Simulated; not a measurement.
**Prototype screening**

The calculation used DFT PBEsol, scalar-relativistic, plane waves, PAW. Settings: cutoff 420 eV, Γ-centred meshes no coarser than 0.19 Å⁻¹ for metals and 0.3 Å⁻¹ for insulators (2π included), Gaussian smearing.

Each formula was placed on the sites of the named type and relaxed at zero pressure without lowering the symmetry. No run is spin-polarised. The smearing is 0.1 eV for metals and 0.01 to 0.02 eV otherwise. Energies over the elements count from the elements' standard structures at the same level, with no empirical corrections.

The k mesh leaves about 4 meV/atom of noise in metals. No dispersion correction is applied, so the spacing between layers, chains or molecules is poorly fixed, and with it the volume and density (B R-3m).

```csv
formula,started on type,final group,a or a / b (Å),c (Å),V (Å³/atom),E over elements (eV/atom),gap on mesh (eV)
B,alpha-gallium,Cmce,2.93 / 5.31,3.25,6.3,0.24,0.00
B,alpha-mercury,R-3m,2.36,3.90,6.3,0.99,0.00
B,samarium (9R),R-3m,1.71,31.95,9.0,0.73,0.00
B,lonsdaleite,P6/mmm,3.00,1.91,7.5,0.75,0.00
B,grey arsenic (A7),Pm-3m,1.88,1.88,6.6,1.06,0.00
B,indium (bct),Fm-3m,2.86,2.86,5.8,1.29,0.00
B,graphite,P6_3/mmc,2.99,3.97,7.7,0.90,0.00
```

Cost: 8 timed runs behind this took 0.59 s to 1.7 min of wall time each (median 43 s), on 1 to 8 threads (processor not recorded). The program was a development build.
